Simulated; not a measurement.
AlP in the zincblende structure, relaxed with r2SCAN. The symmetry is F-43m (No. 216, cubic); conventional cell a = 5.479 Å, 20.55 Å³ an atom. Al has 4 P at 2.37 Å; P has 4 Al at 2.37 Å.

The axes x, y and z are those of this cell:
```yaml
crystal:
  lattice:
    - [0.00000, 2.73926, 2.73926]
    - [2.73926, 0.00000, 2.73926]
    - [2.73926, 2.73926, 0.00000]
  atoms:
    - { symbol: Al, position: [0.00000, 0.00000, 0.00000] }
    - { symbol: P, position: [0.25000, 0.25000, 0.25000] }
```

Unstrained: With PBE the valence top lies at Γ and the conduction bottom at X, 1.602 eV higher; the smallest vertical gap, at Γ, is 3.221 eV. The r2SCAN gap is indirect, 1.927 eV (Γ to X), below the direct gap of 3.908 eV at Γ. HSE06 gives an indirect gap of 2.285 eV, from Γ to X; the least direct gap is 4.157 eV at Γ. Meshes: PBE 8×8×8, r2SCAN 8×8×8, HSE06 6×6×6. Strains are changes of length per length. After each strain the atoms were relaxed again with r2SCAN within the symmetry that the strain leaves, so tilts or polar shifts that break it weren't tested; points keep the names that they have in the unstrained zone. Calculated for a static, non-magnetic cell.

Task: Apply uniaxial -2.0 % along z, other directions held. How far does the gap move, against the unstrained cell?

Result: PBE: the gap goes from 1.602 to 1.430 eV (-0.172 eV); with r2SCAN the top three valence levels at Γ, degenerate before, become 1+2 from the top over 99 meV. r2SCAN: the gap goes from 1.927 to 1.750 eV (-0.177 eV). HSE06: the gap goes from 2.285 to 2.109 eV (-0.176 eV). The r2SCAN energy rises by 3.6 meV an atom.

Task: Estimate what uniaxial +4.0 % along z, other directions held does to the gap.

Result: PBE: the gap goes from 1.602 to 1.547 eV (-0.055 eV); the X points, equivalent before, split by 199 meV, and the conduction bottom lies at those like (0, 1/2, 1/2); with r2SCAN the top three valence levels at Γ, degenerate before, become 2+1 from the top over 207 meV. r2SCAN: the gap goes from 1.927 to 1.858 eV (-0.069 eV); the X points, equivalent before, split by 212 meV, and the conduction bottom lies at those like (0, 1/2, 1/2). HSE06: the gap goes from 2.285 to 2.221 eV (-0.064 eV); the X points, equivalent before, split by 206 meV, and the conduction bottom lies at those like (0, 1/2, 1/2). The r2SCAN energy rises by 13.8 meV an atom.

Task: Estimate what uniaxial -1.0 % along z, other directions held does to the gap.

Result: PBE: the gap goes from 1.602 to 1.516 eV (-0.086 eV); with r2SCAN the top three valence levels at Γ, degenerate before, become 1+2 from the top over 50 meV. r2SCAN: the gap goes from 1.927 to 1.839 eV (-0.088 eV). HSE06: the gap goes from 2.285 to 2.197 eV (-0.088 eV). The r2SCAN energy rises by 0.9 meV an atom.

Task: Apply uniaxial +2.0 % along z, other directions held. How far does the gap move, against the unstrained cell?

Result: PBE: the gap goes from 1.602 to 1.574 eV (-0.028 eV); the X points, equivalent before, split by 101 meV, and the conduction bottom lies at those like (0, 1/2, 1/2); with r2SCAN the top three valence levels at Γ, degenerate before, become 2+1 from the top over 102 meV. r2SCAN: the gap goes from 1.927 to 1.892 eV (-0.035 eV); the X points, equivalent before, split by 108 meV, and the conduction bottom lies at those like (0, 1/2, 1/2). HSE06: the gap goes from 2.285 to 2.253 eV (-0.032 eV); the X points, equivalent before, split by 105 meV, and the conduction bottom lies at those like (0, 1/2, 1/2). The r2SCAN energy rises by 3.5 meV an atom.

Task: Estimate what uniaxial -3.0 % along z, other directions held does to the gap.

Result: PBE: the gap goes from 1.602 to 1.344 eV (-0.258 eV); with r2SCAN the top three valence levels at Γ, degenerate before, become 1+2 from the top over 147 meV. r2SCAN: the gap goes from 1.927 to 1.662 eV (-0.265 eV). HSE06: the gap goes from 2.285 to 2.020 eV (-0.265 eV). The r2SCAN energy rises by 8.1 meV an atom.

Task: Apply uniaxial +1.0 % along z, other directions held. How far does the gap move, against the unstrained cell?

Result: PBE: the gap goes from 1.602 to 1.588 eV (-0.014 eV); the X points, equivalent before, split by 51 meV, and the conduction bottom lies at those like (0, 1/2, 1/2); with r2SCAN the top three valence levels at Γ, degenerate before, become 2+1 from the top over 51 meV. r2SCAN: the gap goes from 1.927 to 1.910 eV (-0.017 eV); the X points, equivalent before, split by 55 meV, and the conduction bottom lies at those like (0, 1/2, 1/2). HSE06: the gap goes from 2.285 to 2.269 eV (-0.016 eV); the X points, equivalent before, split by 53 meV, and the conduction bottom lies at those like (0, 1/2, 1/2). The r2SCAN energy rises by 0.9 meV an atom.

Task: Apply uniaxial -4.0 % along z, other directions held. How far does the gap move, against the unstrained cell?

Result: PBE: the gap goes from 1.602 to 1.257 eV (-0.345 eV); with r2SCAN the top three valence levels at Γ, degenerate before, become 1+2 from the top over 194 meV. r2SCAN: the gap goes from 1.927 to 1.573 eV (-0.354 eV). HSE06: the gap goes from 2.285 to 1.931 eV (-0.354 eV). The r2SCAN energy rises by 14.4 meV an atom.

Task: Estimate what uniaxial +3.0 % along z, other directions held does to the gap.

Result: PBE: the gap goes from 1.602 to 1.561 eV (-0.041 eV); the X points, equivalent before, split by 151 meV, and the conduction bottom lies at those like (0, 1/2, 1/2); with r2SCAN the top three valence levels at Γ, degenerate before, become 2+1 from the top over 154 meV. r2SCAN: the gap goes from 1.927 to 1.875 eV (-0.052 eV); the X points, equivalent before, split by 161 meV, and the conduction bottom lies at those like (0, 1/2, 1/2). HSE06: the gap goes from 2.285 to 2.237 eV (-0.048 eV); the X points, equivalent before, split by 156 meV, and the conduction bottom lies at those like (0, 1/2, 1/2). The r2SCAN energy rises by 7.8 meV an atom.

The meshes of the hybrids are coarse, so their gaps aren't converged to the digits shown.

The splittings at Γ are without spin-orbit coupling, which regroups them where it is of like size or larger.

Wall time of the runs with 2 atoms in the input: PBE single point (9 runs), 0.7 to 1.2 s each on 2 threads; r2SCAN single point (9 runs), 1.5 to 2.5 s each on 2 threads; HSE06 single point (9 runs), 8.8 to 16 s each on one NVIDIA H100 GPU, with 2 threads. They ran on 2 threads of AMD EPYC 7R13 (Zen 3), plus one NVIDIA H100 GPU for 9 of the runs. Each time covers all that its run computed. The hosts were shared with other jobs. The program was a development build.
